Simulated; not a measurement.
## Notes on YbSb

```yaml
crystal:
  lattice:
    - [6.21703, 3.10851, 3.10851]
    - [3.10851, 6.21703, 3.10851]
    - [3.10851, 3.10851, 6.21703]
  atoms:
    - { symbol: Yb, position: [0.00000, 0.00000, 0.00000] }
    - { symbol: Yb, position: [0.50000, 0.50000, 0.50000] }
    - { symbol: Sb, position: [0.25000, 0.25000, 0.25000] }
    - { symbol: Sb, position: [0.75000, 0.75000, 0.75000] }
```

The numbers come from plane-wave PAW DFT: PBE, collinear spin, 420 eV, 6×6×6 Γ-centred k points, fermi-dirac occupations (width 0.1 eV). Nothing was relaxed.

The state carries no moments; the state need not be the lowest.

Question: What do density and ELF say about some of the short contacts?

Answer: Yb–Sb at 3.11 Å: least valence density 0.20 e/Å³ and ELF 0.19 there. Both are smooth PAW fields, read partly inside the augmentation spheres.

Question: Are the atoms at rest?

Answer: The forces vanish by the symmetry of the sites.

Question: Is there a gap?

Answer: It is a metal, with about 6 states/eV a cell as the mean within 0.25 eV of the Fermi level, mostly Yb f (47 %), Sb p (36 %) and Yb d (15 %).

Question: What is the formation energy?

Answer: -0.83 eV an atom against the elements' usual phases (free molecules for gases, crystals otherwise, with no correction for O₂ or N₂), so it is bound against them; other compounds may still compete. Relaxing would lower it.

Origin: a known structure type with other elements, at an estimated volume, so it need not be a known compound. Caveats: f levels without a U or exact exchange are poorly placed.

The run behind this (4 atoms in its input) needed 51 s (wall time) on one thread (processor not recorded). The program was a development build.
